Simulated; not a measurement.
**Relaxing ScH3**

Computed with DFT PBE, scalar-relativistic, plane waves, PAW. Cutoff 420 eV, Γ-centred k mesh, Gaussian smearing, no spin polarisation in the final step.

The start puts ScH3 on the AlF3 structure type (R-3c, No. 167), with Sc in place of Al, H in place of F, at a guessed volume.

```
CELL_PARAMETERS angstrom
2.13130 1.23051 3.58673
-2.13130 1.23051 3.58673
0.00000 -2.46101 3.58673
ATOMIC_POSITIONS crystal
Sc 0.50000 0.50000 0.50000
Sc 0.00000 0.00000 0.00000
H 0.17750 0.32250 0.75000
H 0.75000 0.17750 0.32250
H 0.32250 0.75000 0.17750
H 0.82250 0.67750 0.25000
H 0.25000 0.82250 0.67750
H 0.67750 0.25000 0.82250
```

Cell and atoms relax at zero pressure; the relaxation can't lower the symmetry of the start. After a coarse first stage the cell is made exact in the group found at 0.06 Å.

Energies over the elements count from the elements' standard structures at the same level (H₂ as a molecule), with no empirical corrections.

**Question.** Describe the relaxed structure.

**Answer.** It keeps R-3c (No. 167). The result has the AlF3 structure. Conventional cell: a = 4.545 Å, c = 15.058 Å. Around Sc lie 6 H at 1.96 Å; around H lie 2 Sc at 1.96 Å.

Space group R-3c:H (No. 167). a = 4.545 Å, b = 4.545 Å, c = 15.058 Å, α = 90.00°, β = 90.00°, γ = 120.00°
```json
{"atom": "Sc", "site": "6b", "symmetry": "-3.", "x": "0.6667", "y": "0.3333", "z": "0.3333"}
{"atom": "H", "site": "18e", "symmetry": ".2", "x": "0.3383", "y": "0.0000", "z": "0.2500"}
```

**Question.** What are its volume, energy, density and gap?

**Answer.** The volume per atom is 11.22 Å³, the density is 1.77 g/cm³ and the energy over the elements is -0.164 eV/atom. The gap on the 12×12×12 mesh is 0.51 eV.

The final run used a 12×12×12 mesh on its 8-atom cell and 0.02 eV smearing. Symmetry constrained the relaxation, so the result can be a saddle point. The steps took roughly 2.6 core-minutes in all.